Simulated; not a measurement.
All numbers below come from an electronic-structure code, DFT PBE, scalar-relativistic, plane waves, PAW. All cells share a 420 eV cutoff and Γ-centred k meshes spaced at most about 0.3 Å⁻¹ (about 0.25 or finer for metals, 2π included). No spin polarisation.

Temperature and zero-point effects are left out.

Problem. Order these relaxed structures of Be3F2 by energy, lowest first, with the energy over the lowest of them.
1.

```cif
data_structure
_symmetry_space_group_name_H-M 'R-3m:H'
_symmetry_Int_Tables_number 166
_cell_length_a 2.4792
_cell_length_b 2.4792
_cell_length_c 36.7616
_cell_angle_alpha 90.000
_cell_angle_beta 90.000
_cell_angle_gamma 120.000
_cell_volume 195.69
loop_
_atom_site_label
_atom_site_type_symbol
_atom_site_symmetry_multiplicity
_atom_site_Wyckoff_symbol
_atom_site_fract_x
_atom_site_fract_y
_atom_site_fract_z
_atom_site_occupancy
Be1 Be 6 c 0.00000 0.00000 0.80749 1
Be2 Be 3 a 0.00000 0.00000 0.00000 1
F1 F 6 c 0.66667 0.33333 0.88361 1
```

2.

```cif
data_structure
_symmetry_space_group_name_H-M 'R32:H'
_symmetry_Int_Tables_number 155
_cell_length_a 4.5302
_cell_length_b 4.5302
_cell_length_c 9.1434
_cell_angle_alpha 90.000
_cell_angle_beta 90.000
_cell_angle_gamma 120.000
_cell_volume 162.51
loop_
_atom_site_label
_atom_site_type_symbol
_atom_site_symmetry_multiplicity
_atom_site_Wyckoff_symbol
_atom_site_fract_x
_atom_site_fract_y
_atom_site_fract_z
_atom_site_occupancy
Be1 Be 9 d 0.93536 0.33333 0.33333 1
F1 F 6 c 0.33333 0.66667 0.02330 1
```

Solution. 1 (0 meV/atom), 2 (356 meV/atom). Forms: cell 1 R-3m; cell 2 R32. Counting F atoms around Be (those within 1.25 times the shortest such distance or 1.15 times the sum of covalent radii; a plus sign parts nearer from farther groups; the shortest distance is added where it is long for a bond; a slash parts the counts of unlike sites): cell 1 has Be 3/6+6 from 4.5 Å; cell 2 has Be 2. Both come from invented guesses. The lowest form computed isn't among them: it has space group P-3m1 (No. 164), 9.9 Å³/atom and lies 160 meV/atom below the best shown.

Weakly bound directions are ill-defined at this level, which has no dispersion term (R-3m, R32), and this can change margins and order among such cells. Cells relaxed within their symmetry can be saddle points. Some types were kept out of the candidates beforehand, so the set may lack a known form.
